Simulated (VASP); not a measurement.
**CF4: single point with r2SCAN+rVV10**

The system is CF4, in a box.

```
CELL_PARAMETERS angstrom
12.54301 0.00000 0.00000
0.00000 13.04301 0.00000
0.00000 0.00000 13.54301
ATOMIC_POSITIONS crystal
C 0.50000 0.50383 0.50000
F 0.41086 0.46978 0.45567
F 0.48034 0.52030 0.59630
F 0.57752 0.43330 0.49064
F 0.53129 0.59195 0.45739
```

| Quantity | Value |
| --- | --- |
| Program | VASP 6.6.1 |
| Task | single point |
| Functional | r2SCAN |
| Dispersion | rVV10 |
| Potentials or basis | VASP PAW PBE potentials, release 64 (C, F) |
| Cutoff | 400 eV |
| k mesh | 1 × 1 × 1 |
| Occupations | gaussian, width 0.01 eV |
| Spin | no spin polarisation |
| Further INCAR settings | ALGO = Normal; EDIFF = 1e-06; ISYM = 0 |

```yaml
Largest_force: 0.595 eV/Å
Gap_between_the_frontier_levels: 10.90 eV
```

Forces in eV/Å, atoms in the order of the input:
```
C    0.000  0.001  0.005
F    0.493  0.195  0.270
F    0.117 -0.091 -0.573
F   -0.429  0.401  0.053
F   -0.181 -0.506  0.246
```

Levels at points of the mesh, in eV from the valence-band top:
```tsv
k point	band 12	band 13	band 14	band 15	band 16	band 17	band 18	band 19	band 20
(0.00, 0.00, 0.00)	-1.16	-1.16	0.00	0.00	0.00	10.90	11.64	11.77	11.83
```

It took 32 min on 1 thread of AMD EPYC 9R45 (Zen 5), on a shared host, peak memory 3.7 GiB.

Caveat: the PAW data sets were made with another functional, which shifts forces and pressure a little. r2SCAN opens gaps a little over a GGA but as a rule still falls short of measured ones.
